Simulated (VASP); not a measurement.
# Pd (an interface model) in VASP: further runs, part 2 of 2

VASP 6.6.1. The steps go on from the part before.

### 3 Single point, LDA

The input, INCAR:

```
SYSTEM = Pd
ALGO = Normal
EDIFF = 1E-7
ENCUT = 520
ISIF = 2
ISMEAR = 1
KPAR = 4
LASPH = .True.
LCHARG = .False.
LREAL = .False.
LWAVE = .False.
NELM = 60
PREC = Accurate
SIGMA = 0.1
```

The input, KPOINTS:

```
k-points
0
Gamma
  20 20 3
  0 0 0
```

The input, POSCAR:

```
Pd                                      
1.0
    2.7151203200      0.0000000000      0.0000000000
   -1.3575602100      2.3513632300      0.0000000000
    0.0000000000      0.0000000000     26.6417068810
  Pd            
    12
Direct
     0.0000000000000000    1.0000000000000000    0.0000000000000000
     0.3333330000000032    0.6666669999999968    0.0836253944590350
     0.6666669999999968    0.3333330000000032    0.1667670197638524
     0.0000000000000000    1.0000000000000000    0.2499999899999992
     0.3333330000000032    0.6666669999999968    0.3332329602361459
     0.6666669999999968    0.3333330000000032    0.4163745855409705
     0.0000000000000000    1.0000000000000000    0.4999999799999983
     0.6666669999999968    0.3333330000000032    0.5836253744590333
     0.3333330000000032    0.6666669999999968    0.6667669997638578
     0.0000000000000000    1.0000000000000000    0.7499999699999975
     0.6666669999999968    0.3333330000000032    0.8332329402361444
     0.3333330000000032    0.6666669999999968    0.9163745655409689
```

Potentials or basis: VASP PAW LDA potentials, release 64 (Pd).

Run with:

```
cat potpaw_LDA.64/Pd/POTCAR > POTCAR
mpirun -np 4 vasp_std > vasp.out
```

OUTCAR:

```text
SYSTEM = Pd
   EDIFF = 1E-7
   ENCUT = 520
   ISIF = 2
   ISMEAR = 1
   LASPH = .True.
   LREAL = .False.
   NELM = 60
   PREC = Accurate

 ion  position               nearest neighbor table
   1  0.000  0.000  0.000-   2 2.72  12 2.72   2 2.72   2 2.72  12 2.72  12 2.72
   2  0.333  0.667  0.084-   3 2.71   3 2.71   3 2.71   1 2.72   1 2.72   1 2.72
   3  0.667  0.333  0.167-   2 2.71   2 2.71   2 2.71   4 2.72   4 2.72   4 2.72
   4  0.000  0.000  0.250-   3 2.72   5 2.72   3 2.72   5 2.72   3 2.72   5 2.72
   5  0.333  0.667  0.333-   6 2.71   6 2.71   6 2.71   4 2.72   4 2.72   4 2.72
   6  0.667  0.333  0.416-   5 2.71   5 2.71   5 2.71   7 2.72   7 2.72   7 2.72
   7  0.000  0.000  0.500-   6 2.72   8 2.72   6 2.72   8 2.72   6 2.72   8 2.72
   8  0.667  0.333  0.584-   9 2.71   9 2.71   9 2.71   7 2.72   7 2.72   7 2.72
   9  0.333  0.667  0.667-   8 2.71   8 2.71   8 2.71  10 2.72  10 2.72  10 2.72
  10  0.000  0.000  0.750-   9 2.72  11 2.72   9 2.72  11 2.72   9 2.72  11 2.72
  11  0.667  0.333  0.833-  12 2.71  12 2.71  12 2.71  10 2.72  10 2.72  10 2.72
  12  0.333  0.667  0.916-  11 2.71  11 2.71  11 2.71   1 2.72   1 2.72   1 2.72

  LATTYP: Found a hexagonal cell.
 ALAT       =     2.7151203200
 C/A-ratio  =     9.8123485301

  Lattice vectors:

 A1 = (   2.7151203200,   0.0000000000,   0.0000000000)
 A2 = (  -1.3575602100,   2.3513632300,   0.0000000000)
 A3 = (   0.0000000000,   0.0000000000,  26.6417068810)

Analysis of symmetry for initial positions (statically):
=====================================================================
 Subroutine PRICEL returns:
 Original cell was already a primitive cell.

 Routine SETGRP: Setting up the symmetry group for a
 hexagonal supercell.

 Subroutine GETGRP returns: Found 24 space group operations
 (whereof 12 operations were pure point group operations)
 out of a pool of 24 trial point group operations.

The static configuration has the point symmetry D_3h.
 The point group associated with its full space group is D_6h.

Analysis of symmetry for dynamics (positions and initial velocities):
[... 164 lines left out ...]
 Methfessel and Paxton  Order N= 1 SIGMA  =   0.10
  energy-cutoff  :      520.00
  volume of cell :      170.09
 maximum number of plane-waves:      4629
   NGX = 11   NGY = 11   NGZ = 99

 number of electron     120.0000009 magnetization

 Free energy of the ion-electron system (eV)
  ---------------------------------------------------
  ext. energy  EPLUGINS =         0.00000000
  ---------------------------------------------------
  free energy    TOTEN  =       -77.86098653 eV

  energy without entropy =      -77.85622780  energy(sigma->0) =      -77.85940029

 E-fermi :  10.2841     XC(G=0): -13.7622

 val. band max:       10.2834498782   @ k =   0.2500   0.0000   0.3333
 cond. band min:      10.2847041052   @ k =   0.3500   0.1500   0.0000
 fundamental gap:      0.0012542269
 Fermi energy:        10.2840820247

 k-point     1 :       0.0000    0.0000    0.0000
  band No.  band energies     occupation
      1       2.7391      2.00000
      2       2.9933      2.00000
      3       3.0026      2.00000
      4       3.6919      2.00000
      5       3.7000      2.00000
      6       4.4644      2.00000
[... 1789 lines left out ...]
     71      15.2750      0.00000
     72      17.3432      0.00000

 [... further k-points ...]

------------------------ aborting loop because EDIFF is reached ----------------------------------------

  FORCE on cell =-STRESS in cart. coord.  units (eV):
  Direction    XX          YY          ZZ          XY          YZ          ZX
  --------------------------------------------------------------------------------------
  -------------------------------------------------------------------------------------
  Total       -0.2625819     -0.2625820      0.0152880      0.0000000      0.0000000     -0.0000000
  in kB       -2.4734582     -2.4734584      0.1440088      0.0000001      0.0000000     -0.0000000
  external PRESSURE =      -1.6009693 kB  Pullay stress =       0.0000000 kB

 VOLUME and BASIS-vectors are now :
 -----------------------------------------------------------------------------
  energy-cutoff  :      520.00
  volume of cell :      170.09
      direct lattice vectors                 reciprocal lattice vectors
     2.715120320  0.000000000  0.000000000     0.368307803  0.212642612  0.000000000
    -1.357560210  2.351363230  0.000000000     0.000000000  0.425285208  0.000000000
     0.000000000  0.000000000 26.641706881     0.000000000  0.000000000  0.037535133

 POSITION                                       TOTAL-FORCE (eV/Angst)
 -----------------------------------------------------------------------------------
      0.00000      0.00000      0.00000        -0.000000     -0.000000     -0.000000
     -0.00000      1.56758      2.22792         0.000000     -0.000000     -0.001915
      1.35756      0.78379      4.44296         0.000000      0.000000      0.008091
      0.00000      0.00000      6.66043        -0.000000      0.000000     -0.000000
     -0.00000      1.56758      8.87789        -0.000000     -0.000000     -0.008091
      1.35756      0.78379     11.09293        -0.000000      0.000000      0.001915
      0.00000      0.00000     13.32085         0.000000      0.000000     -0.000000
      1.35756      0.78379     15.54878        -0.000000      0.000000     -0.001915
     -0.00000      1.56758     17.76381        -0.000000      0.000000      0.008091
      0.00000      0.00000     19.98128        -0.000000      0.000000     -0.000000
      1.35756      0.78379     22.19875         0.000000     -0.000000     -0.008091
     -0.00000      1.56758     24.41378         0.000000     -0.000000      0.001915
 -----------------------------------------------------------------------------------
    total drift:                                0.000000     -0.000000      0.001177

  FREE ENERGIE OF THE ION-ELECTRON SYSTEM (eV)
  ---------------------------------------------------
  free  energy   TOTEN  =       -77.8609865329 eV

  energy  without entropy=      -77.8562278037  energy(sigma->0) =      -77.85940029
```

Run time: 6.2 min. Hardware: 4 MPI ranks of Intel Xeon Platinum 8488C (Sapphire Rapids), shared host; peak memory 0.71 GiB.

What came out:

- Free energy: -77.8610 eV
- Pressure: -0.2 GPa
- Largest force: 0.008 eV/Å
- Band gap on the k mesh: none (metal or under the smearing width)

Forces on the atoms (eV/Å):
```
Pd   0.000  0.000  0.000
Pd   0.000  0.000 -0.002
Pd   0.000  0.000  0.008
Pd   0.000  0.000  0.000
Pd   0.000  0.000 -0.008
Pd   0.000  0.000  0.002
Pd   0.000  0.000  0.000
Pd   0.000  0.000 -0.002
Pd   0.000  0.000  0.008
Pd   0.000  0.000  0.000
Pd   0.000  0.000 -0.008
Pd   0.000  0.000  0.002
```

Stress tensor (GPa, compression positive):
```
-0.25  0.00  0.00
 0.00 -0.25  0.00
 0.00  0.00  0.01
```
